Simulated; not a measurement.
Single point with PBEsol, no spin polarisation. Cutoff 420 eV, PAW datasets, 8×8×8 Γ-centred k mesh, fermi-dirac filling (width 0.1 eV).

Computed maps in the lattice plane spanned by a (left to right, 4.63 Å, 14 points from zero) and b (bottom to top, 4.63 Å, 14 points from zero), 90° apart, at height 0.500 along c. The fields are smooth PAW ones with compensation charges, not the true ones near nuclei.

Valence density. Digits on a logarithmic scale: 0 up to 0.03 e/Å³, each further digit a factor of 1.6, 9 from 1.3 e/Å³ up:
```
46799764445544
57999975444444
69999996544445
69999996544445
57999975444444
46799764445544
44566544456654
44455444679976
54444445799997
65444456999999
65444456999999
54444445799997
44455444679976
44566544456654
```

ELF. Ten even steps from '0' (0.17) to '9' (0.54):
```
00466400123321
04999940245542
16944961355553
16944961355553
04999940245542
00466400123321
00011000001100
01233210046640
02455420499994
13555531694496
13555531694496
02455420499994
01233210046640
00011000001100
```

The cell is SrSb2Pd2. Which atoms lie within 0.2 Å of this plane, and where (fractions of a and b)?

Pd at (0.75, 0.25), Pd at (0.25, 0.75). The whole cell:
```
Sb Sr Pd
1.0
     0.00000    4.63187    0.00000
     4.63187    0.00000    0.00000
     2.31594    2.31594   -5.30677
Sb Sr Pd
2 1 2
Direct
  0.37500 0.37500 0.25000
  0.62500 0.62500 0.75000
  0.00000 0.00000 0.00000
  0.75000 0.25000 0.50000
  0.25000 0.75000 0.50000
```

Origin: a known structure type with other elements, at an estimated volume, so it need not be a known compound. Caveats: atoms or cell far from equilibrium.

The run behind this (5 atoms in its input) took 65 s on one thread (processor not recorded). The program was a development build.
